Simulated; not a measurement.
# LaSi2 (ThSi2 type): from the first guess to the electronic structure

Task: find the zero-pressure cell of LaSi2 (ThSi2 type) and describe its electrons.

Method: DFT r²SCAN, scalar-relativistic, plane waves, PAW (the target; the first runs use scalar-relativistic PBE).

2 further runs of the same task are left out: 2 that didn't finish.

**Experimental background.**

A printed reference work, data compilation, original work of 1971 reports, for a bulk crystal of LaSi2: lattice constant a 4.322 Å; lattice constant c 13.86 Å.

The results are compared with them further down.

## Step 1: Starting point

Symmetry: I4_1/amd, No. 141, tetragonal system. Conventional cell: a = 4.183 Å, b = 4.183 Å, c = 14.545 Å, α = 90.00°, β = 90.00°, γ = 90.00°. Around La (site symmetry -4m2) lie 12 Si at 3.20 Å. Si (site symmetry 2mm) has 3 Si at 2.41 to 2.43 Å and 6 La at 3.20 Å as nearest neighbours.

As a file:

```
La Si
1.0
    -2.09158    2.09158    7.27236
     2.09158   -2.09158    7.27236
     2.09158    2.09158   -7.27236
La Si
2 4
Direct
  0.00000 0.00000 0.00000
  0.75000 0.25000 0.50000
  0.41650 0.41650 0.00000
  0.16650 0.66650 0.50000
  0.33350 0.83350 0.50000
  0.58350 0.58350 0.00000
```

## Step 2: Full relaxation (PBE, 6×6×6 mesh)

The input, input.yaml:

```yaml
crystal:
  lattice:
    - [-2.0915777704, 2.0915777704, 7.2723642015]
    - [2.0915777704, -2.0915777704, 7.2723642015]
    - [2.0915777704, 2.0915777704, -7.2723642015]
  atoms:
    - { symbol: La, position: [0.0, 0.0, 0.0] }
    - { symbol: La, position: [0.75, 0.25, 0.5] }
    - { symbol: Si, position: [0.4165, 0.4165, 0.0] }
    - { symbol: Si, position: [0.1665, 0.6665, 0.5] }
    - { symbol: Si, position: [0.3335, 0.8335, 0.5] }
    - { symbol: Si, position: [0.5835, 0.5835, 0.0] }
basis:
  ecutwfc: 420
  ecutrho_ratio: 4
kpoints:
  mp_grid: { grid: [6, 6, 6] }
hamiltonian:
  xc: pbe
scf:
  occupations: { method: gaussian, width: 0.05 }
output:
  forces: true
  stress: true
  eigenvalues: true
relax:
  f_tol: 0.03
  max_steps: 60
  cell: { stress_tol: 0.3 }
```

The run is started by

```bash
$ dft run input.yaml --threads 4 --pin off --max-ram 8192MiB --backend cpu --events-out ev --progress --plain --runs-dir out
```

Log, shortened:

```text
Warning: RAYON_NUM_THREADS=4 ignored (pool sized by the plan → 4); use --threads N
[...]
Pseudopotentials: kind: paw
Pseudopotential: La, paw, valence charge 11, recommended cutoff 420 eV (normal), La.paw
Pseudopotential: Si, paw, valence charge 4, recommended cutoff 420 eV (normal), Si.paw
Functional definition: PBE
[...]
Crystal: 6 atoms, lattice volume = 127.258 Å³
Basis set: ecut = 420 eV, 2453 PW (Γ), FFT grids on a1+a3, a2+a3, a3, exchange–correlation on 60×60×108 points (8 copies of the dense FFT grid, shifted against one another)
Bands: 25, of which v1, the nominal top of the filled ones, is band 19 counted from 1 (18 counted from 0)
Symmetry: 16 space group operations
Space group: I41/amd (ITA 141), of the structure as read, at distance tolerance 5.0e-5 Å
k-points: 30 of 216
[...]
SCF iter   1: F=—  HF=-15047.356146 eV  |F-HF|=—  |Δ(HF+E_count)|=         —  Δρ=2.12e-3  dr2=7.88e-3  ethr=1.77e-3  ⟨swp⟩=7.2  Hψ=4293  notcnv=0
[...]
relax step   1: F+E_penalty+E_count = -15047.35335304 eV  Δ(F+E_penalty+E_count) = +0.000e0 eV  max|allowed force component| = 1.021e-1 eV/Å  Δτ_max = 0.0000 Å  P = +1.712 GPa  Ω = 127.258 Å³  (6 SCF iters, dr2 threshold 1.00e-7 eV, accepted)
[...]
Entropy (-TS):   -0.006022 eV (-1.004 meV/atom)
Fermi energy:    10.934619 eV
[...]
--- Forces (eV/Å), atoms counted from 1 ---
  atom   1  La    -0.00000000    -0.00000000     0.00000000
  atom   2  La     0.00000000     0.00000000     0.00000000
  atom   3  Si     0.00000000     0.00000000    -0.01733801
  atom   4  Si     0.00000000    -0.00000000    -0.01733801
  atom   5  Si     0.00000000     0.00000000     0.01733801
  atom   6  Si     0.00000000    -0.00000000     0.01733801
[...]
--- Stress (GPa, compression-positive) ---
        0.124311       0.000000       0.000000
        0.000000       0.124311      -0.000000
        0.000000       0.000000       0.082421
  P = ⅓ Tr σ = 0.1103 GPa (1.103 kbar)
--- Band table (eV; the first three rows and the last of 30) ---
[... band rows left out ...]
[...]
--- Relaxed structure (5 steps of the walk, 5 accepted, 1 SCFs on fresh bases) ---
  F+E_penalty+E_count = -15047.39113701 eV   max|allowed force component| = 1.734e-2 eV/Å   (the final SCF, on the basis selected at the relaxed cell)
  cell:  # Å, volume = 130.0345 Å³
    - [-2.140466992421788, 2.140466992421788, 7.095476520515369]
    - [2.140466992421788, -2.140466992421788, 7.095476520515369]
    - [2.140466992421788, 2.140466992421788, -7.095476520515369]
  atoms:
    - { symbol: La, position: [-6.957311265052004e-20, -6.957311265052064e-20, -6.270418926811481e-34] }
    - { symbol: La, position: [0.75, 0.25, 0.5] }
    - { symbol: Si, position: [0.41668991794750326, 0.41668991794750326, 4.291643939070908e-34] }
    - { symbol: Si, position: [0.16668991794750326, 0.6666899179475032, 0.5] }
    - { symbol: Si, position: [0.33331008205249696, 0.833310082052497, 0.5] }
    - { symbol: Si, position: [0.5833100820524968, 0.5833100820524968, 4.275279531754535e-34] }
```

It took 23 s on 4 threads of AMD EPYC 7R43 (Zen 3), shared host; peak memory 0.56 GiB.

Step by step:

| step | energy from step 1 (meV/atom) | largest force component (eV/Å) | pressure (GPa) | volume (Å³/atom) |
| --- | --- | --- | --- | --- |
| 1 | 0.0 | 0.102 | 1.71 | 21.210 |
| 2 | -4.3 | 0.145 | -0.47 | 21.809 |
| 3 | -5.3 | 0.129 | -0.37 | 21.780 |
| 4 | -5.8 | 0.155 | 0.15 | 21.667 |
| 5 | -6.2 | 0.017 | 0.10 | 21.672 |
| 6 | -6.3 | 0.017 | 0.11 | 21.672 |

Step 1 is the start. Step 6 repeats the geometry before it on a plane-wave basis chosen anew for the final cell, which shifts the energy by -0.1 meV/atom.

This gives: volume 21.672 Å³/atom, pressure 0.11 GPa, a metal on this mesh.

## Step 3: First run at r²SCAN

The input, input.yaml:

```yaml
crystal:
  lattice:
    - [-2.1404669924, 2.1404669924, 7.0954765205]
    - [2.1404669924, -2.1404669924, 7.0954765205]
    - [2.1404669924, 2.1404669924, -7.0954765205]
  atoms:
    - { symbol: La, position: [0.0, 0.0, 0.0] }
    - { symbol: La, position: [0.75, 0.25, 0.5] }
    - { symbol: Si, position: [0.4166899179, 0.4166899179, 0.0] }
    - { symbol: Si, position: [0.1666899179, 0.6666899179, 0.5] }
    - { symbol: Si, position: [0.3333100821, 0.8333100821, 0.5] }
    - { symbol: Si, position: [0.5833100821, 0.5833100821, 0.0] }
basis:
  ecutwfc: 500
  ecutrho_ratio: 4
kpoints:
  mp_grid: { grid: [10, 10, 10] }
hamiltonian:
  xc: r2scan
scf:
  occupations: { method: gaussian, width: 0.05 }
output:
  forces: true
  stress: true
  eigenvalues: true
relax:
  f_tol: 0.02
  max_steps: 40
  cell: { stress_tol: 0.2, fix: [volume] }
```

The run is started by

```bash
$ dft run input.yaml --threads 4 --pin off --max-ram 8192MiB --backend cpu --events-out ev --progress --plain --runs-dir out
```

Log, shortened:

```text
Warning: RAYON_NUM_THREADS=4 ignored (pool sized by the plan → 4); use --threads N
[...]
Pseudopotentials: kind: paw
Pseudopotential: La, paw, valence charge 11, recommended cutoff 500 eV (meta_gga), La.paw
Pseudopotential: Si, paw, valence charge 4, recommended cutoff 500 eV (meta_gga), Si.paw
Functional definition: r2SCAN
[...]
Crystal: 6 atoms, lattice volume = 130.035 Å³
Basis set: ecut = 500 eV, 3249 PW (Γ), FFT grids on a1+a3, a2+a3, a3, exchange–correlation on 128×128×240 points (64 copies of the dense FFT grid, shifted against one another)
Bands: 25, of which v1, the nominal top of the filled ones, is band 19 counted from 1 (18 counted from 0)
Symmetry: 16 space group operations
Space group: I41/amd (ITA 141), of the structure as read, at distance tolerance 5.1e-5 Å
k-points: 102 of 1000
[...]
--- Band table (eV; the first three rows and the last of 102) ---
[... band rows left out ...]
[...]
--- Relaxed structure (4 steps of the walk, 4 accepted, 1 SCFs on fresh bases) ---
  F+E_penalty+E_count = -15089.85035080 eV   max|allowed force component| = 2.386e-3 eV/Å   (the final SCF, on the basis selected at the relaxed cell)
  cell:  # Å, volume = 130.0345 Å³
    - [-2.1784279645762084, 2.1784279645762084, 6.850341630931397]
    - [2.1784279645762084, -2.1784279645762084, 6.850341630931397]
    - [2.1784279645762084, 2.1784279645762084, -6.850341630931397]
  atoms:
    - { symbol: La, position: [-3.6927121703570497e-20, -3.6927121703570437e-20, 3.690466643761998e-36] }
    - { symbol: La, position: [0.75, 0.25000000000000006, 0.5] }
    - { symbol: Si, position: [0.414925767302788, 0.414925767302788, 1.5033855055532935e-34] }
    - { symbol: Si, position: [0.16492576730278807, 0.6649257673027882, 0.5000000000000001] }
    - { symbol: Si, position: [0.3350742326972121, 0.835074232697212, 0.5] }
    - { symbol: Si, position: [0.5850742326972119, 0.5850742326972119, -3.206045249418661e-34] }
```

It took 1.9 min on 4 threads of AMD EPYC 7R43 (Zen 3), shared host; peak memory 0.98 GiB.

The steps of the relaxation:

```csv
step,energy from step 1 (meV/atom),largest force component (eV/Å),pressure (GPa),volume (Å³/atom)
1,0.0,0.186,0.34,21.672
2,-7.5,0.082,0.47,21.672
3,-8.2,0.021,0.59,21.672
4,-8.3,0.003,0.62,21.672
5,-8.3,0.002,0.62,21.672
```

Step 1 is the start. Step 5 repeats the geometry before it on a plane-wave basis chosen anew for the final cell, which leaves the energy as it was. The run keeps the 16 symmetry operations that it found, so it can't reach a distortion that breaks them.

Result: volume 21.672 Å³/atom, pressure 0.62 GPa, a metal on this mesh.

## Step 4: Volume 21.762 Å³/atom, shape and atoms relaxed

The input, input.yaml:

```yaml
crystal:
  lattice:
    - [-2.181426757, 2.181426757, 6.8597717121]
    - [2.181426757, -2.181426757, 6.8597717121]
    - [2.181426757, 2.181426757, -6.8597717121]
  atoms:
    - { symbol: La, position: [0.0, 0.0, 0.0] }
    - { symbol: La, position: [0.75, 0.25, 0.5] }
    - { symbol: Si, position: [0.4149257673, 0.4149257673, 0.0] }
    - { symbol: Si, position: [0.1649257673, 0.6649257673, 0.5] }
    - { symbol: Si, position: [0.3350742327, 0.8350742327, 0.5] }
    - { symbol: Si, position: [0.5850742327, 0.5850742327, 0.0] }
basis:
  ecutwfc: 500
  ecutrho_ratio: 4
kpoints:
  mp_grid: { grid: [10, 10, 10] }
hamiltonian:
  xc: r2scan
scf:
  occupations: { method: gaussian, width: 0.05 }
output:
  forces: true
  stress: true
  eigenvalues: true
relax:
  f_tol: 0.01
  max_steps: 40
  cell: { stress_tol: 0.1, fix: [volume] }
```

The run is started by

```bash
$ dft run input.yaml --threads 4 --pin off --max-ram 8192MiB --backend cpu --events-out ev --progress --plain --runs-dir out
```

Log, shortened:

```text
Warning: RAYON_NUM_THREADS=4 ignored (pool sized by the plan → 4); use --threads N
[...]
Pseudopotentials: kind: paw
Pseudopotential: La, paw, valence charge 11, recommended cutoff 500 eV (meta_gga), La.paw
Pseudopotential: Si, paw, valence charge 4, recommended cutoff 500 eV (meta_gga), Si.paw
Functional definition: r2SCAN
[...]
Crystal: 6 atoms, lattice volume = 130.572 Å³
Basis set: ecut = 500 eV, 3289 PW (Γ), FFT grids on a1+a3, a2+a3, a3, exchange–correlation on 128×128×240 points (64 copies of the dense FFT grid, shifted against one another)
Bands: 25, of which v1, the nominal top of the filled ones, is band 19 counted from 1 (18 counted from 0)
Symmetry: 16 space group operations
Space group: I41/amd (ITA 141), of the structure as read, at distance tolerance 5.1e-5 Å
k-points: 102 of 1000
[...]
        0.298137       0.000000       0.000000
        0.000000       0.298137      -0.000000
        0.000000      -0.000000       0.219932
  P = ⅓ Tr σ = 0.2721 GPa (2.721 kbar)
--- Band table (eV; the first three rows and the last of 102) ---
[... band rows left out ...]
[...]
--- Relaxed structure (1 steps of the walk, 1 accepted, 1 SCFs on fresh bases) ---
  F+E_penalty+E_count = -15089.85184879 eV   max|allowed force component| = 2.945e-3 eV/Å   (the final SCF, on the basis selected at the relaxed cell)
  cell:  # Å, volume = 130.5723 Å³
    - [-2.181426757, 2.181426757, 6.8597717121]
    - [2.181426757, -2.181426757, 6.8597717121]
    - [2.181426757, 2.181426757, -6.8597717121]
  atoms:
    - { symbol: La, position: [0.0, 0.0, 0.0] }
    - { symbol: La, position: [0.75, 0.2500000000000001, 0.5] }
    - { symbol: Si, position: [0.4149257673000001, 0.4149257673000001, 0.0] }
    - { symbol: Si, position: [0.1649257673000001, 0.6649257673, 0.5] }
    - { symbol: Si, position: [0.3350742327, 0.8350742327000001, 0.5000000000000001] }
    - { symbol: Si, position: [0.5850742327, 0.5850742327, 0.0] }
```

It took 41 s on 4 threads of AMD EPYC 7R43 (Zen 3), shared host; peak memory 0.96 GiB.

How the relaxation went:

| step | energy from step 1 (meV/atom) | largest force component (eV/Å) | pressure (GPa) | volume (Å³/atom) |
| --- | --- | --- | --- | --- |
| 1 | 0.0 | 0.003 | 0.27 | 21.762 |
| 2 | 0.0 | 0.003 | 0.27 | 21.762 |

Step 1 is the start. Step 2 repeats the geometry before it on a plane-wave basis chosen anew for the final cell, which leaves the energy as it was. The run keeps the 16 symmetry operations that it found, so it can't reach a distortion that breaks them.

In short: volume 21.762 Å³/atom, pressure 0.27 GPa, a metal on this mesh.

## Step 5: Stepping to 21.834 Å³/atom, shape and atoms relaxed

input.yaml: that of step 4 with these lines changed.

```diff
@@ -2,5 +2,5 @@
   lattice:
-    - [-2.181426757, 2.181426757, 6.8597717121]
-    - [2.181426757, -2.181426757, 6.8597717121]
-    - [2.181426757, 2.181426757, -6.8597717121]
+    - [-2.1838118767, 2.1838118767, 6.8672720221]
+    - [2.1838118767, -2.1838118767, 6.8672720221]
+    - [2.1838118767, 2.1838118767, -6.8672720221]
   atoms:
```

The run is started by

```bash
$ dft run input.yaml --threads 4 --pin off --max-ram 8192MiB --backend cpu --events-out ev --progress --plain --runs-dir out
```

Log, shortened:

```text
Warning: RAYON_NUM_THREADS=4 ignored (pool sized by the plan → 4); use --threads N
[...]
Pseudopotentials: kind: paw
Pseudopotential: La, paw, valence charge 11, recommended cutoff 500 eV (meta_gga), La.paw
Pseudopotential: Si, paw, valence charge 4, recommended cutoff 500 eV (meta_gga), Si.paw
Functional definition: r2SCAN
[...]
Crystal: 6 atoms, lattice volume = 131.001 Å³
Basis set: ecut = 500 eV, 3289 PW (Γ), FFT grids on a1+a3, a2+a3, a3, exchange–correlation on 128×128×240 points (64 copies of the dense FFT grid, shifted against one another)
Bands: 25, of which v1, the nominal top of the filled ones, is band 19 counted from 1 (18 counted from 0)
Symmetry: 16 space group operations
Space group: I41/amd (ITA 141), of the structure as read, at distance tolerance 5.1e-5 Å
k-points: 102 of 1000
[...]
--- Stress (GPa, compression-positive) ---
        0.045245       0.000000      -0.000000
        0.000000       0.045245       0.000000
        0.000000      -0.000000      -0.091406
  P = ⅓ Tr σ = -0.0003 GPa (-0.003 kbar)
--- Band table (eV; the first three rows and the last of 102) ---
[... band rows left out ...]
[...]
--- Relaxed structure (1 steps of the walk, 1 accepted, 1 SCFs on fresh bases) ---
  F+E_penalty+E_count = -15089.85220960 eV   max|allowed force component| = 7.086e-3 eV/Å   (the final SCF, on the basis selected at the relaxed cell)
  cell:  # Å, volume = 131.0010 Å³
    - [-2.1838118767, 2.1838118767, 6.8672720221]
    - [2.1838118767, -2.1838118767, 6.8672720221]
    - [2.1838118767, 2.1838118767, -6.8672720221]
  atoms:
    - { symbol: La, position: [0.0, 0.0, 0.0] }
    - { symbol: La, position: [0.75, 0.25, 0.5] }
    - { symbol: Si, position: [0.4149257673, 0.4149257673, 0.0] }
    - { symbol: Si, position: [0.1649257673, 0.6649257673, 0.5] }
    - { symbol: Si, position: [0.3350742327, 0.8350742327, 0.5] }
    - { symbol: Si, position: [0.5850742327, 0.5850742327, 0.0] }
```

Run time: 51 s. Hardware: 4 threads of AMD EPYC 7R43 (Zen 3), shared host; peak memory 0.95 GiB.

Relaxation path:

| step | energy from step 1 (meV/atom) | largest force component (eV/Å) | pressure (GPa) | volume (Å³/atom) |
| --- | --- | --- | --- | --- |
| 1 | 0.0 | 0.007 | 0.00 | 21.834 |
| 2 | 0.0 | 0.007 | 0.00 | 21.834 |

Step 1 is the start. Step 2 repeats the geometry before it on a plane-wave basis chosen anew for the final cell, which leaves the energy as it was. The run keeps the 16 symmetry operations that it found, so it can't reach a distortion that breaks them.

In short: volume 21.834 Å³/atom, pressure 0.00 GPa, no gap.

## Step 6: The volume search in one table

```csv
step,level,mesh,relaxed,volume (Å³/atom),pressure (GPa)
2,PBE,6×6×6,all,21.672,0.11
3,r²SCAN,10×10×10,"shape, atoms",21.672,0.62
4,r²SCAN,10×10×10,"shape, atoms",21.762,0.27
5,r²SCAN,10×10×10,"shape, atoms",21.834,0.00
```

How the cell compares, before and after:

| cell as typed | before | after | change |
| --- | --- | --- | --- |
| a (Å) | 7.851 | 7.530 | -4.1 % |
| b (Å) | 7.851 | 7.530 | -4.1 % |
| c (Å) | 7.851 | 7.530 | -4.1 % |
| α (°) | 149.10 | 146.28 | -2.82° |
| β (°) | 149.10 | 146.28 | -2.82° |
| γ (°) | 44.27 | 48.43 | +4.16° |
| volume (Å³/atom) | 21.210 | 21.834 | +2.9 % |
| shortest distance (Å) | 2.415 | 2.337 | -3.2 % |
| space group | I4_1/amd | I4_1/amd | same |

(Continued in part 2 of 2.)
